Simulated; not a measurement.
Level of theory: DFT PBE, scalar-relativistic, plane waves, PAW. All cells share a 420 eV cutoff and Γ-centred k meshes spaced at most about 0.3 Å⁻¹ (about 0.25 or finer for metals, 2π included). No spin polarisation.

Temperature and zero-point effects are left out.

Question: Which of these relaxed structures of Os2W is the lowest in energy?
A.

```xyz
6
Lattice="0.0000 3.6002 3.6002 3.6002 0.0000 3.6002 3.6002 3.6002 0.0000" Properties=species:S:1:pos:R:3 pbc="T T T"
Os    4.5003    4.5003    4.5003
Os    4.5003    2.7002    2.7002
Os    2.7002    2.7002    4.5003
Os    2.7002    4.5003    2.7002
W     0.0000    0.0000    0.0000
W     1.8001    1.8001    1.8001
```

B.

```xyz
6
Lattice="4.7117 0.0000 0.0000 0.0000 4.7117 0.0000 0.0000 0.0000 4.7328" Properties=species:S:1:pos:R:3 pbc="T T T"
Os    1.1788    2.3558    0.0000
Os    3.5329    2.3558    0.0000
Os    2.3558    1.1788    2.3664
Os    2.3558    3.5329    2.3664
W     0.0000    0.0000    1.1832
W     0.0000    0.0000    3.5496
```

Answer: A. The other, B, lies 0.50 eV/atom higher. Forms: A cubic Laves (C15) type, Fd-3m; B P4_2/mmc. Counting all near atoms (those within 1.25 times the shortest distance at each site; a plus sign parts nearer from farther groups): A has Os 6+6, W 16; B has Os 2+8, W 2+8. Both come from invented guesses. The lowest form computed isn't among them: it has space group P6/mmm (No. 191), 15.2 Å³/atom and lies 275 meV/atom below the best shown. Even the lowest of the cells shown lies +0.45 eV/atom against the elements.

These runs have no spin–orbit coupling, which can matter for Os and W. Cells relaxed within their symmetry can be saddle points. Some types were kept out of the candidates beforehand, so the set may lack a known form.
